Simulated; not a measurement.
**linear Cu chain: how converged is the conductance?**

Wanted: the settings that a converged conductance needs.

Main program and level: unnamed code; DFT PBE, plane waves, PAW; relaxation of a chain's period, in the first sound run; inputs show where later runs differ.

## 1. Set-up

The cell holds 1 atom: 1 Cu. Its edges and angles: a = 7.500 Å, b = 7.500 Å, c = 2.455 Å, α = 90.0°, β = 90.0°, γ = 90.0°. Vacuum lies along a and b. The structure's axis is c.

## 2. The relaxed wire

Band widths follow the bond lengths, so the chain is relaxed first. The atoms and the third cell vector are free; the box across stays fixed as vacuum. Moments are seeded so that a magnetic state can form if it lies lower. A Fermi-Dirac smearing is set since the result may be a metal. The pressure printed is a third of the stress's trace over the whole box, vacuum included; only the stress along the axis is relaxed.

Contents of input.yaml:

```yaml
crystal:
  lattice:
    - [7.5, 0.0, 0.0]
    - [0.0, 7.5, 0.0]
    - [0.0, 0.0, 2.4552]
  atoms:
    - { symbol: Cu, position: [0.5, 0.5, 0.0], spin: 0.5 }
magnetization:
  spin_polarized: true
kpoints:
  mp_grid: { grid: [1, 1, 33] }
scf:
  occupations: { method: fermi_dirac, width: 0.05 }
hamiltonian:
  xc: pbe
relax:
  cell: { fix: [a, b, alpha, beta, gamma] }
  max_steps: 60
```

Command:

```bash
> dft run input.yaml --threads 4 --pin off --max-ram 8192MiB --backend cpu --events-out ev --progress --plain --runs-dir out
```

Numbers of over 12 decimals in the logs are rounded to 6 here.

The program printed:

```text
Engine: dft, x86_64-unknown-linux-gnu
Pseudopotentials: kind: paw
Pseudopotential: Cu, paw, valence charge 19, recommended cutoff 420 eV (normal), Cu.paw
Functional definition: PBE
  parameter kappa = 0.804
  parameter beta = 0.066725
  exchange = pbe_x(kappa = kappa, mu = beta*pi^2/3)
  correlation = pbe_c(beta = beta)
Crystal: 1 atoms, lattice volume = 138.105 Å³
Basis set: ecut = 420 eV, 2681 PW (Γ), exchange–correlation on 108×108×36 points (8 copies of the dense FFT grid, shifted against one another)
Bands: 14, of which v1, the nominal top of the filled ones, is band 10 counted from 1 (9 counted from 0)
Symmetry: 16 space group operations
Space group: P4/mmm (ITA 123), of the structure as read, at distance tolerance 5.2e-5 Å
Magnetic group: BNS 123.339 (UNI 999), of the structure as read, at distance tolerance 5.2e-5 Å
k-points: 17 of 33
Non-local potential: Cu, projectors of the file, l = 0: 3, l = 1: 2, l = 2: 3, l = 3: 1
PAW form: soft (Blöchl's): semilocal exchange-correlation on the pseudo side does not see the compensation charge
PAW one-centre angular grid: Cu, 590 points (default); XC on 64 Gauss nodes
Initial density: superposition of atomic densities (neutral atoms: chi_scale 0, normalization atom)
Starting moments: Σ|m| = 0.5 μB on 1 of 1 site
Initial wavefunctions: pseudopotential atomic-orbital guess
Functional: x = pbe(κ = 0.804, μ = 0.219515), c = pbe(β = 0.066725)
SCF iter   1: F=—  HF=-6623.284116 eV  |F-HF|=—  |Δ(HF+E_count)|=         —  Δρ=2.79e-2 (↑2.79e-2 ↓1.60e-2)  dr2=1.61e0  dr2_m=6.60e-2  M=0.288 μB ∫|m|=0.318 μB  β_m=0.30  ethr=3.10e-3  ⟨swp⟩=4.9  Hψ=2681  notcnv=0
preconditioner: auto → LDOS  [metal: Δε(μ)=0.035 eV  Ē_g=5.964 eV  σ=0.050 eV  W_gap=0.17  n_scr=20 (ndim 8)  ℏωp=10.5 eV  f_vac=0.741  D(μ)=2.49/eV (n_scr^D=12)]
spin=Collinear: LDOS preconditioning applied to the charge; magnetization (m = ρ↑ − ρ↓) channel mixes plain (no charge-response kernel on spin).
SCF iter   2: F=—  HF=-6623.107944 eV  |F-HF|=—  |Δ(HF+E_count)|=   1.76e-1  Δρ=1.58e-2 (↑1.58e-2 ↓7.00e-3)  dr2=1.21e-1  dr2_m=1.52e-1  M=0.153 μB ∫|m|=0.179 μB  β_m=0.30  ethr=3.10e-3  ⟨swp⟩=2.2  Hψ=1064  notcnv=0  defer=6
SCF iter   3: F=—  HF=-6623.110917 eV  |F-HF|=—  |Δ(HF+E_count)|=   2.97e-3  Δρ=1.20e-2 (↑1.20e-2 ↓5.46e-3)  dr2=6.50e-2  dr2_m=9.14e-2  M=0.143 μB ∫|m|=0.160 μB  β_m=0.30  ethr=6.35e-4  ⟨swp⟩=1.0  Hψ=470  notcnv=0  defer=6
SCF iter   4: F=—  HF=-6623.115980 eV  |F-HF|=—  |Δ(HF+E_count)|=   5.06e-3  Δρ=8.48e-3 (↑7.76e-3 ↓8.48e-3)  dr2=2.35e-3  dr2_m=8.29e-2  M=0.103 μB ∫|m|=0.112 μB  β_m=0.30  ethr=3.42e-4  ⟨swp⟩=2.0  Hψ=612  notcnv=0  defer=6
SCF iter   5: F=—  HF=-6623.129216 eV  |F-HF|=—  |Δ(HF+E_count)|=   1.32e-2  Δρ=6.92e-3 (↑6.05e-3 ↓6.92e-3)  dr2=7.07e-4  dr2_m=5.32e-2  M=0.085 μB ∫|m|=0.095 μB  β_m=0.30  ethr=1.24e-5  ⟨swp⟩=2.0  Hψ=804  notcnv=0  defer=6
SCF iter   6: F=—  HF=-6623.132487 eV  |F-HF|=—  |Δ(HF+E_count)|=   3.27e-3  Δρ=5.75e-3 (↑4.52e-3 ↓5.75e-3)  dr2=1.50e-3  dr2_m=3.33e-2  M=0.073 μB ∫|m|=0.082 μB  β_m=0.30  ethr=3.72e-6  ⟨swp⟩=2.4  Hψ=751  notcnv=0  defer=6
SCF iter   7: F=—  HF=-6623.134503 eV  |F-HF|=—  |Δ(HF+E_count)|=   2.02e-3  Δρ=4.21e-3 (↑4.21e-3 ↓2.30e-3)  dr2=3.55e-3  dr2_m=1.33e-2  M=0.084 μB ∫|m|=0.090 μB  β_m=0.30  ethr=3.72e-6  ⟨swp⟩=2.5  Hψ=872  notcnv=0  defer=6
SCF iter   8: F=—  HF=-6623.135037 eV  |F-HF|=—  |Δ(HF+E_count)|=   5.35e-4  Δρ=3.50e-3 (↑2.84e-3 ↓3.50e-3)  dr2=4.23e-4  dr2_m=1.27e-2  M=0.063 μB ∫|m|=0.071 μB  β_m=0.30  ethr=3.72e-6  ⟨swp⟩=2.0  Hψ=770  notcnv=0  defer=6
SCF iter   9: F=—  HF=-6623.135698 eV  |F-HF|=—  |Δ(HF+E_count)|=   6.61e-4  Δρ=2.70e-3 (↑2.25e-3 ↓2.70e-3)  dr2=1.95e-4  dr2_m=7.78e-3  M=0.058 μB ∫|m|=0.065 μB  β_m=0.30  ethr=2.23e-6  ⟨swp⟩=1.5  Hψ=593  notcnv=0  defer=6
Mixer restart at iter 9: flushing history
spin-set hold released at iteration 9 (site moments contracting): the magnetisation degrees of freedom join the quasi-Newton model from the next iteration; the mixer history was flushed
SCF iter  10: F=—  HF=-6623.136121 eV  |F-HF|=—  |Δ(HF+E_count)|=   4.22e-4  Δρ=2.16e-3 (↑1.82e-3 ↓2.16e-3)  dr2=1.30e-4  dr2_m=5.00e-3  M=0.053 μB ∫|m|=0.060 μB  β_m=0.53  ethr=1.03e-6  ⟨swp⟩=1.9  Hψ=649  notcnv=0  defer=6
SCF iter  11: F=—  HF=-6623.136973 eV  |F-HF|=—  |Δ(HF+E_count)|=   8.52e-4  Δρ=9.40e-4 (↑4.63e-4 ↓9.40e-4)  dr2=2.26e-4  dr2_m=6.21e-4  M=0.030 μB ∫|m|=0.034 μB  β_m=0.58  ethr=6.82e-7  ⟨swp⟩=2.1  Hψ=873  notcnv=0  defer=6
SCF iter  12: F=—  HF=-6623.137061 eV  |F-HF|=—  |Δ(HF+E_count)|=   8.75e-5  Δρ=3.59e-4 (↑3.59e-4 ↓2.49e-4)  dr2=1.13e-5  dr2_m=1.15e-4  M=0.021 μB ∫|m|=0.023 μB  β_m=0.76  ethr=6.82e-7  ⟨swp⟩=1.6  Hψ=593  notcnv=0  defer=6
SCF iter  13: F=—  HF=-6623.137137 eV  |F-HF|=—  |Δ(HF+E_count)|=   7.62e-5  Δρ=1.85e-4 (↑1.85e-4 ↓1.47e-4)  dr2=1.26e-6  dr2_m=3.48e-5  M=0.013 μB ∫|m|=0.014 μB  β_m=0.88  ethr=5.94e-8  ⟨swp⟩=2.0  Hψ=878  notcnv=0  defer=6
SCF iter  14: F=—  HF=-6623.137161 eV  |F-HF|=—  |Δ(HF+E_count)|=   2.39e-5  Δρ=1.68e-4 (↑1.68e-4 ↓8.82e-5)  dr2=5.78e-5  dr2_m=2.18e-6  M=0.004 μB ∫|m|=0.004 μB  β_m=0.88  ethr=6.65e-9  ⟨swp⟩=2.6  Hψ=990  notcnv=0  defer=6
SCF iter  15: F=—  HF=-6623.137155 eV  |F-HF|=—  |Δ(HF+E_count)|=   5.93e-6  Δρ=4.66e-5 (↑4.66e-5 ↓1.70e-5)  dr2=9.21e-7  dr2_m=1.27e-6  M=0.002 μB ∫|m|=0.002 μB  β_m=0.94  ethr=6.65e-9  ⟨swp⟩=2.0  Hψ=821  notcnv=0  defer=6
SCF iter  16: F=—  HF=-6623.137155 eV  |F-HF|=—  |Δ(HF+E_count)|=   6.28e-7  Δρ=1.03e-5 (↑1.03e-5 ↓3.99e-6)  dr2=4.06e-8  dr2_m=6.36e-8  M=0.000 μB ∫|m|=0.001 μB  β_m=0.92  ethr=5.26e-10  ⟨swp⟩=2.9  Hψ=1641  notcnv=0
SCF iter  17: F=—  HF=-6623.137155 eV  |F-HF|=—  |Δ(HF+E_count)|=   3.35e-8  Δρ=1.72e-6 (↑1.72e-6 ↓7.24e-7)  dr2=5.08e-9  dr2_m=3.95e-10  M=0.000 μB ∫|m|=0.000 μB  β_m=0.96  ethr=2.14e-10  ⟨swp⟩=3.1  Hψ=1274  notcnv=0
SCF iter  18: F=—  HF=-6623.137155 eV  |F-HF|=—  |Δ(HF+E_count)|=  3.82e-10  Δρ=3.68e-7 (↑8.39e-8 ↓3.68e-7)  dr2=1.61e-10  dr2_m=3.03e-11  M=-0.000 μB ∫|m|=0.000 μB  β_m=0.98  ethr=2.68e-11  ⟨swp⟩=2.5  Hψ=1000  notcnv=0
SCF iter  19: F=-6623.137155 eV  HF=-6623.137155 eV  |F-HF|=0.00e0  |Δ(HF+E_count)|=  1.00e-11  Δρ=1.76e-8 (↑1.54e-8 ↓1.76e-8)  dr2=7.12e-13  dr2_m=8.45e-14  M=0.000 μB ∫|m|=0.000 μB  ethr=1.00e-12  ⟨swp⟩=2.0  Hψ=916  notcnv=0
[...]
SCF iter  11: F=-6623.189093 eV  HF=-6623.189093 eV  |F-HF|=6.37e-12  |Δ(HF+E_count)|=   5.13e-8  Δρ=1.82e-6 (↑1.82e-6 ↓1.63e-6)  dr2=3.20e-10  dr2_m=3.49e-9  M=0.000 μB ∫|m|=0.000 μB  β_m=0.85  ethr=1.75e-11  ⟨swp⟩=2.1  Hψ=1753  notcnv=0
iter 12 did not close the SCF: its close was put off for a magnetic moment that had not settled (scf_convergence_deferred on its scf_iter line)
SCF iter  12: F=-6623.189093 eV  HF=-6623.189093 eV  |F-HF|=3.64e-12  |Δ(HF+E_count)|=   6.12e-9  Δρ=2.73e-7 (↑2.73e-7 ↓2.20e-7)  dr2=1.04e-11  dr2_m=7.01e-11  M=0.000 μB ∫|m|=0.000 μB  β_m=0.93  ethr=1.69e-12  ⟨swp⟩=1.5  Hψ=1626  notcnv=0
SCF iter  13: F=-6623.189093 eV  HF=-6623.189093 eV  |F-HF|=4.55e-12  |Δ(HF+E_count)|=  1.28e-10  Δρ=2.45e-8 (↑2.45e-8 ↓1.97e-8)  dr2=1.85e-13  dr2_m=5.24e-13  M=0.000 μB ∫|m|=0.000 μB  ethr=1.00e-12  ⟨swp⟩=1.6  Hψ=1436  notcnv=0
the starting moments were not kept: the SCF closed with an absolute magnetisation of 5.7e-6 μB, where they sum to 0.5 μB in size (1 site). That is at most 0.1 of that sum. Measured as dr2_m measures the in/out step, that magnetisation stands 8.7e-11 eV from none, at or under the dr2_threshold of 1.0e-7 eV: it is no larger than a step whose dr2_m would equal this threshold.
SCF 3 converged in 13 iterations: F = -6623.189093 eV  dr2 = 1.85e-13
relax step   3: F+E_penalty+E_count = -6623.18909343 eV  Δ(F+E_penalty+E_count) = -2.382e-2 eV  max|allowed force component| = 0.000e0 eV/Å  Δτ_max = 0.0000 Å  P = +0.039 GPa  Ω = 128.430 Å³  energy of the carried Pulay correction = +8.655e-4 eV  fix = [a, b, alpha, beta, gamma]  reactions: a -0.105, b -0.105 GPa  (13 SCF iters, dr2 threshold 1.00e-7 eV, accepted)
[...]
relax step   4: F+E_penalty+E_count = -6623.19009285 eV  Δ(F+E_penalty+E_count) = -9.994e-4 eV  max|allowed force component| = 0.000e0 eV/Å  Δτ_max = 0.0000 Å  P = -0.069 GPa  Ω = 129.518 Å³  energy of the carried Pulay correction = +7.664e-4 eV  fix = [a, b, alpha, beta, gamma]  reactions: a -0.105, b -0.105 GPa  (11 SCF iters, dr2 threshold 1.00e-7 eV, accepted)
Basis set: ecut = 420 eV, 2527 PW (Γ), exchange–correlation on 108×108×32 points (8 copies of the dense FFT grid, shifted against one another)
Initial wavefunctions: pseudopotential atomic-orbital guess (no wavefunctions were taken with the density)
iter 1 solved again at ethr=1.88e-7 eV; its pass at ethr=3.10e-3 eV (dr2=3.57e-5 eV) is discarded
SCF iter   1: F=—  HF=-6623.189220 eV  |F-HF|=—  |Δ(HF+E_count)|=         —  Δρ=4.41e-5 (↑4.41e-5 ↓4.41e-5)  dr2=1.60e-6  dr2_m=1.36e-12  M=0.000 μB ∫|m|=0.000 μB  β_m=0.30  ethr=1.88e-7  ⟨swp⟩=3.1  Hψ=4012  notcnv=0
preconditioner: auto → Resta (q_TF=auto, 1.981 Å⁻¹)  ε∞=3.4  [insulator: Δε(μ)=0.126 eV  Ē_g=6.977 eV  σ=0.050 eV  W_gap=0.55  n_scr=20 (ndim 8)  ℏωp=10.8 eV  f_vac=0.754  D(μ)=1.69/eV (n_scr^D=8)  ε∞_Penn≈3.4  vacuum switching on, ρ_ref=3.5e-3 e/Å³]
spin=Collinear: Resta preconditioning applied to the charge; magnetization (m = ρ↑ − ρ↓) channel mixes plain (no charge-response kernel on spin).
SCF iter   2: F=—  HF=-6623.189230 eV  |F-HF|=—  |Δ(HF+E_count)|=   9.11e-6  Δρ=5.99e-5 (↑5.99e-5 ↓5.99e-5)  dr2=9.88e-6  dr2_m=1.11e-12  M=0.000 μB ∫|m|=0.000 μB  β_m=0.30  ethr=8.41e-9  ⟨swp⟩=2.0  Hψ=758  notcnv=0
SCF iter   3: F=—  HF=-6623.189230 eV  |F-HF|=—  |Δ(HF+E_count)|=   6.48e-7  Δρ=2.41e-5 (↑2.41e-5 ↓2.41e-5)  dr2=3.98e-7  dr2_m=1.14e-12  M=0.000 μB ∫|m|=0.000 μB  β_m=0.21  ethr=8.41e-9  ⟨swp⟩=2.0  Hψ=666  notcnv=0
SCF iter   4: F=—  HF=-6623.189231 eV  |F-HF|=—  |Δ(HF+E_count)|=   5.90e-7  Δρ=1.16e-5 (↑1.16e-5 ↓1.16e-5)  dr2=9.41e-8  dr2_m=1.05e-12  M=0.000 μB ∫|m|=0.000 μB  β_m=0.68  ethr=2.10e-9  ⟨swp⟩=2.6  Hψ=764  notcnv=0
SCF iter   5: F=—  HF=-6623.189231 eV  |F-HF|=—  |Δ(HF+E_count)|=   2.32e-7  Δρ=3.54e-6 (↑3.49e-6 ↓3.54e-6)  dr2=3.52e-8  dr2_m=9.29e-13  M=0.000 μB ∫|m|=0.000 μB  β_m=0.84  ethr=4.95e-10  ⟨swp⟩=2.2  Hψ=776  notcnv=0
SCF iter   6: F=—  HF=-6623.189231 eV  |F-HF|=—  |Δ(HF+E_count)|=   4.65e-9  Δρ=3.69e-7 (↑3.69e-7 ↓3.24e-7)  dr2=2.99e-10  dr2_m=8.14e-13  M=0.000 μB ∫|m|=0.000 μB  β_m=0.86  ethr=1.85e-10  ⟨swp⟩=2.5  Hψ=672  notcnv=0
SCF iter   7: F=—  HF=-6623.189231 eV  |F-HF|=—  |Δ(HF+E_count)|=   6.44e-8  Δρ=1.11e-7 (↑1.11e-7 ↓6.61e-8)  dr2=2.11e-11  dr2_m=6.96e-13  M=0.000 μB ∫|m|=0.000 μB  β_m=0.93  ethr=1.58e-12  ⟨swp⟩=2.0  Hψ=578  notcnv=0
SCF iter   8: F=-6623.189231 eV  HF=-6623.189231 eV  |F-HF|=1.82e-12  |Δ(HF+E_count)|=  3.64e-12  Δρ=3.19e-8 (↑1.23e-8 ↓3.19e-8)  dr2=4.03e-13  dr2_m=5.68e-13  M=0.000 μB ∫|m|=0.000 μB  ethr=1.00e-12  ⟨swp⟩=4.2  Hψ=1562  notcnv=0
the starting moments were not kept: the SCF closed with an absolute magnetisation of 4.5e-6 μB, where they sum to 0.5 μB in size (1 site). That is at most 0.1 of that sum.
SCF 5 converged in 8 iterations: F = -6623.189231 eV  dr2 = 4.03e-13
relax step   5: F+E_penalty+E_count = -6623.18923095 eV  Δ(F+E_penalty+E_count) = +8.619e-4 eV  max|allowed force component| = 0.000e0 eV/Å  Δτ_max = 0.0000 Å  P = -0.068 GPa  Ω = 129.518 Å³  fix = [a, b, alpha, beta, gamma]  reactions: a -0.103, b -0.103 GPa  stress off target by 1.80e-3 GPa on what of the cell is left free  SCF on the basis re-selected at this cell (its energy is not comparable with the rows above)  (8 SCF iters)
basis re-selected at this cell: Δ(F+E_penalty+E_count) = +8.619e-4 eV, ΔP = +0.001 GPa vs the last step (what re-selecting the basis moved, of the pressure what is left beyond the Pulay correction that the steps carried, after the strain that the cell walked since its last selection, with what the two solves' SCF thresholds leave and, on support functions, any second-order correction that the steps lacked; it is no measure of the basis error at this ecutwfc). The dense FFT grid was sized anew with the basis: this SCF ran on 54×54×16 points, the steps before it on 54×54×18, so part of this shift can come from that change (see relax.cell in the input reference). [rest of the remark cut]
SCF converged after 8 iterations
Magnetization: 0.0000 μB (9.5000 up, 9.5000 down)
Absolute magnetization: 0.0000 μB (∫|ρ↑−ρ↓|, with the PAW one-centre terms)
Spin contamination: 0.0000 ħ² per cell (⟨S²⟩ above its minimum at these occupations)
Per-site moments (μB) at R_I (Å): [(4.333584692334712e-6, 0.949796)]
Free energy (F): -6623.189231 eV
Harris-Foulkes:  -6623.189231 eV  (|F-HF|=1.82e-12)
Internal energy: -6623.174090 eV  (E = F + TS)
E sigma→0 (E₀):  -6623.181661 eV
Entropy (-TS):   -0.015141 eV (-15.141 meV/atom)
Fermi energy:    -3.260736 eV
--- Per-component energies (eV) ---
  E_band       = -701.859520
  E_kinetic    = 300.085051
  E_local      = -9200.138429  (includes V_loc(G=0)·N_el)
  E_nonlocal   = 401.133049
  E_hartree    = 4189.371772
  E_xc         = -85.896942
  E_vxc        = -110.450813  (∫ρ·V_xc dr)
  E_paw        = -1673.318171  (= ΣΔE_a)
  E_vpaw       = -471.232125  (= ΣTr[D̂ρ^β])
  E_aug_tail   = 0.000271  (compensation charges beyond the density's cutoff)
  E_ewald      = -554.410692
  E_smearing   = -0.015141  (= −TS)
  E_closure    = 0.000000  (closes the sum)
  Σ components = -6623.189231   (vs F -6623.189231, Δ=0.00e0)
--- Forces (eV/Å), atoms counted from 1 ---
  atom   1  Cu     0.00000000     0.00000000     0.00000000
  max |Σ_I F_I| component: 0.00e0 eV/Å
--- Stress (GPa, compression-positive) ---
       -0.103188       0.000000       0.000000
        0.000000      -0.103188       0.000000
        0.000000       0.000000       0.001800
  P = ⅓ Tr σ = -0.0682 GPa (-0.682 kbar)
--- Relaxed structure (4 steps of the walk, 4 accepted, 1 SCFs on fresh bases) ---
  F+E_penalty+E_count = -6623.18923095 eV   max|allowed force component| = 0.000e0 eV/Å   (the final SCF, on the basis selected at the relaxed cell)
  cell:  # Å, volume = 129.5176 Å³
    - [7.5, 0.0, 0.0]
    - [0.0, 7.5, 0.0]
    - [0.0, 0.0, 2.302535]
  atoms:
    - { symbol: Cu, position: [0.5, 0.5, 0.0] }
```

Run time: 8 s. Hardware: 4 threads of Intel Xeon Platinum 8375C at 2.90GHz (Ice Lake), shared host; peak memory 0.47 GiB; 25 s of CPU time.

Step by step:

```tsv
step	energy less that of the first step (eV)	largest force component (eV/Å)	pressure (GPa)	volume (Å³)
1	0.0000	0.0000	-0.65	138.10
2	-0.0281	0.0000	-0.50	135.16
3	-0.0519	0.0000	0.04	128.43
4	-0.0529	0.0000	-0.07	129.52
5*	-0.0521	0.0000	-0.07	129.52
```

Relaxation steps marked * repeat the geometry before them on a plane-wave basis chosen anew for their cell, so energy and pressure can jump there.

```tsv
cell as run	before	after	change
c (Å)	2.455	2.303	-6.2 %
```

The relaxed structure:

```cif
data_structure
_symmetry_space_group_name_H-M 'P 1'
_symmetry_Int_Tables_number 1
_cell_length_a 7.5000
_cell_length_b 7.5000
_cell_length_c 2.3025
_cell_angle_alpha 90.000
_cell_angle_beta 90.000
_cell_angle_gamma 90.000
_cell_volume 129.52
loop_
_atom_site_label
_atom_site_type_symbol
_atom_site_fract_x
_atom_site_fract_y
_atom_site_fract_z
_atom_site_occupancy
Cu1 Cu 0.50000 0.50000 0.00000 1
```

Numbers from this step:

- energy at zero smearing: -6623.1817 eV
- cell length along the wire: 2.303 Å

The cell's length comes to 2.303 Å with no moment.

(Part 1 of 4 ends here.)

[Logs are printed without paths, hosts, clocks, repeated set-up lines and the standing remarks that a program may print on its own settings, such as how far it seeks lower states.]

[Hosts, paths, dates, database ids (printed as entryN), source tags and the programs' standing remarks are cut or masked in the printed files.]
